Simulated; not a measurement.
## CsCmTe₂ in the NaFeO2-type structure

Method: PBE+U (U_eff = 4 eV on Cm 5f), scalar-relativistic; collinear spin; PAW, 420 eV, Γ-centred 6×6×6 mesh, 0.05 eV Gaussian smearing. The datasets are the program's generated set soft_2.

```cif
data_structure
_symmetry_space_group_name_H-M 'R-3m:H'
_symmetry_Int_Tables_number 166
_cell_length_a 4.6507
_cell_length_b 4.6507
_cell_length_c 26.8072
_cell_angle_alpha 90.000
_cell_angle_beta 90.000
_cell_angle_gamma 120.000
_cell_volume 502.13
loop_
_atom_site_label
_atom_site_type_symbol
_atom_site_symmetry_multiplicity
_atom_site_Wyckoff_symbol
_atom_site_fract_x
_atom_site_fract_y
_atom_site_fract_z
_atom_site_occupancy
Cs1 Cs 3 b 0.66667 0.33333 0.83333 1
Cm1 Cm 3 a 0.00000 0.00000 0.00000 1
Te1 Te 6 c 0.33333 0.66667 0.93575 1
```

The cell came from substitution into a structure type; whether the compound takes it is for experiment to say.

Magnetic state: ferromagnetic, site spin moments Cm 6.92; Te -0.05 μB.

**Question.** Which orbitals make up the states within about 0.6 eV of each band edge?

**Answer.** Valence edge: Te 5p 90 %. Conduction edge: Cm 6d 80 %, Te 5p 10 %. Shares are among the projected shells; the gap is 1.03 eV.

Density of states (tetrahedra, averaged over 0.4 eV; states/eV per cell of 4 atoms; energy in eV from the Fermi level; projections on Löwdin-orthogonalised atomic orbitals, summed over sites):

```tsv
E	total	Te 5p	Cm 5f up	Cm 5f down	Cm 6d up	Cm 6d down
-5.65	2.8	0.0	2.8	0.0	0.0	0.0
-5.25	0.0	0.0	0.0	0.0	0.0	0.0
-4.85	0.0	0.0	0.0	0.0	0.0	0.0
-4.45	0.0	0.0	0.0	0.0	0.0	0.0
-4.05	0.1	0.0	0.0	0.0	0.0	0.0
-3.65	2.1	1.3	0.0	0.0	0.2	0.1
-3.25	2.8	1.8	0.0	0.0	0.1	0.2
-2.85	2.7	2.1	0.0	0.0	0.3	0.1
-2.45	3.9	2.9	0.0	0.0	0.4	0.3
-2.05	8.3	6.1	0.0	0.0	0.9	0.8
-1.65	5.2	4.4	0.0	0.1	0.2	0.2
-1.25	4.1	3.6	0.0	0.1	0.1	0.1
-0.85	0.8	0.7	0.0	0.0	0.0	0.0
-0.45	0.0	0.0	0.0	0.0	0.0	0.0
-0.05	0.0	0.0	0.0	0.0	0.0	0.0
0.35	0.0	0.0	0.0	0.0	0.0	0.0
0.75	0.5	0.0	0.0	0.0	0.3	0.0
1.15	1.6	0.1	0.0	0.0	1.0	0.2
1.55	2.9	0.2	0.0	0.5	0.8	0.8
1.95	14.7	0.2	0.0	12.2	0.7	0.7
2.35	7.6	0.4	0.0	3.4	2.0	0.5
2.75	4.0	0.3	0.0	0.4	0.9	0.6
3.15	4.4	0.3	0.0	0.2	0.5	1.0
3.55	5.9	0.6	0.0	0.1	0.9	1.2
3.95	6.3	0.7	0.0	0.1	0.8	1.0
4.35	6.8	0.7	0.0	0.0	0.5	1.2
4.75	4.9	0.4	0.0	0.0	0.1	0.9
5.15	3.5	0.2	0.0	0.0	0.1	0.2
```

Formal charges Cs⁺, Cm³⁺, Te²⁻ leave Cm³⁺ with an open 5f⁷ shell. A part-filled shell gives a gap only if something splits it: here on each such atom exchange fills one spin channel and leaves the other empty, so the half-filled shell acts almost as a closed one, and the gap is 1.03 eV.

The lowest excitation takes an electron from Te back to Cm, as in polar semiconductors.

Hund's first rule gives Cm³⁺ with 7 f electrons 7 unpaired spins, a spin moment of 7 μB; the run has 6.92 μB on Cm (atomic spheres) and 7.08 f electrons on orthogonalised orbitals. The moment is close to the ion's, so in this run the shell is localised and nearly fully polarised.

These numbers lack spin–orbit coupling. The run wasn't fully tested for a lower electronic state. Site moments are of spin, integrated over atomic spheres.

Run time: the run behind this (4 atoms in its input, 3 SCF iterations) took 2.6 min of wall time on 2 threads (processor not recorded). The command was `dft run input.yaml --threads 2 --pin off --max-ram 2662MiB --backend cpu --events-out ev --progress --plain --runs-dir out`. The program was a development build.
